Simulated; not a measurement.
Theory: DFT PBE, scalar-relativistic, plane waves, PAW. All cells share a 420 eV cutoff and Γ-centred k meshes spaced at most about 0.3 Å⁻¹ (about 0.25 or finer for metals, 2π included). No spin polarisation.

Temperature and zero-point effects are left out.

Question: Order these relaxed structures of GaMo by energy, lowest first, with the energy over the lowest of them.
A.

```xyz
2
Lattice="3.1206 0.0000 0.0000 0.0000 3.1206 0.0000 0.0000 0.0000 3.1206" Properties=species:S:1:pos:R:3 pbc="T T T"
Ga    0.0000    0.0000    0.0000
Mo    1.5603    1.5603    1.5603
```

B.

```xyz
2
Lattice="2.8710 0.0000 0.0000 -1.4355 2.4863 0.0000 0.0000 0.0000 4.3773" Properties=species:S:1:pos:R:3 pbc="T T T"
Ga    0.0000    0.0000    0.0000
Mo    1.4355    0.8288    2.1886
```

Answer: B (0 meV/atom), A (176 meV/atom). Forms: B P-6m2; A caesium chloride type, Pm-3m. Counting all near atoms (those within 1.25 times the shortest distance at each site; a plus sign parts nearer from farther groups): B has Ga 12, Mo 12; A has Ga 8+6, Mo 8+6. Both come from invented guesses. The lowest form computed isn't among them: it has space group P4/nmm (No. 129), 15.6 Å³/atom and lies 77 meV/atom below the best shown.

Cells relaxed within their symmetry can be saddle points. Some structure types and database cells were kept out of the candidates from the start, so a known form may be missing.
